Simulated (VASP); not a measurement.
Set up this calculation in VASP 6.6.1, as the native input.

* Task: single point
* Functional: PBE
* Potentials or basis: VASP PAW PBE potentials, release 64 (Mo_sv, Se)
* Cutoff: 520 eV
* k mesh: 6 × 6 × 3
* Occupations: gaussian, width 0.05 eV
* Spin: collinear spin, random start
* Starting moments: [0.56, 0.0, 0.0] μB
* Hubbard terms: Mo d U = 5 eV
* Further INCAR settings: ALGO = Normal; EDIFF = 1e-06

The structure of MoSe2 lies in POSCAR:

```
MoSe2
1.0
    3.7492719900      0.0000000000      0.0000000000
   -1.8746360000      3.2469647900      0.0000000000
    0.0000000000      0.0000000000      6.0483538800
Mo Se
1 2
Direct
    0.0000000000      0.0000000000      0.0000000000
    0.3333333333      0.6666666667      0.2520000000
    0.6666666667      0.3333333333      0.7480000000
```

Measurements of this composition are mostly on another form, of space group No. 194.

These files were run (other wordings do the same):

INCAR

```
PREC = Accurate
ENCUT = 520
EDIFF = 1E-6
ISMEAR = 0
SIGMA = 0.05
LREAL = False
LASPH = True
NELM = 60
ALGO = Normal
ISIF = 2
LWAVE = False
LCHARG = False
ISPIN = 2
MAGMOM = 0.56 0 0
LORBIT = 11
LMAXMIX = 4
LDAU = True
LDAUTYPE = 2
LDAUL = 2 -1
LDAUU = 5 0
LDAUJ = 0 0
LDAUPRINT = 1
GGA = PE
```

KPOINTS

```
Automatic mesh
0
Gamma
  6 6 3
```

Potentials or basis: VASP PAW PBE potentials, release 64 (Mo_sv, Se).

Run with:

```console
$ cat potpaw_PBE.64/Mo_sv/POTCAR potpaw_PBE.64/Se/POTCAR > POTCAR
$ mpirun -np 1 vasp_std > vasp.out
```

It gave:

* Pressure: 0.5 GPa
* Largest force: 0.135 eV/Å
* Band gap on the k mesh: none (metal or under the smearing width)
* Net moment: 2.23 μB per cell
* Site moments: Mo +2.64; Se -0.23 μB
* Valence electrons inside the program's atomic spheres: Mo 12.14; Se 3.82

Caveat: this functional lacks dispersion, which binds the layers, so the pressure and a relaxed spacing across them are unreliable.

Wall time 30 s on 1 thread of Intel(R) Xeon(R) 6975P-C (Granite Rapids), on a shared host, peak memory 0.23 GiB.
